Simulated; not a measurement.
# A decomposition energy, worked out: Mg3SeS2

Method: DFT PBE, scalar-relativistic, plane waves, PAW. All cells share a 420 eV cutoff and Γ-centred k meshes spaced at most about 0.3 Å⁻¹ (2π included). No spin polarisation.

Energies over the elements count from the elements' standard structures at the same level, with no fitted energy shifts.

Temperature and zero-point effects are left out. The reference forms of S and Se are held partly by dispersion forces, which this level lacks.

A trial structure of Mg3SeS2 (reached from: Li3NdAs2 type (P-3m1); relaxed: space group P-3m1 (No. 164), a = 3.764 Å, c = 9.224 Å) has a formation energy of -1.365 eV/atom. At its composition the lowest mixture among the elements and 8 reference phases computed alike (others may be missing) consists of these:

```csv
phase,source,ΔE_f (eV/atom)
MgS (Fm-3m),textbook type,-1.444
MgSe (P6_3mc),Materials Project,-1.261
```

Task: Write the balanced decomposition and find its energy per atom, per formula unit and per mole of formula units.

Result: Balancing Mg, Se and S gives Mg3SeS2 → 2 MgS + MgSe. The left side holds 6 atoms, and the products take 4/6 (MgS) and 2/6 (MgSe) of them. The mixture therefore lies at 4/6 × (-1.444) + 2/6 × (-1.261) = -1.383 eV/atom. The reaction energy is -1.383 − (-1.365) = -0.018 eV/atom. Times 6 atoms that is -0.108 eV per Mg3SeS2, and times 96.485 it is -10 kJ per mole of Mg3SeS2. Decomposition is downhill, so the trial structure is unstable against this mixture. A margin this small is within the errors of the functional.
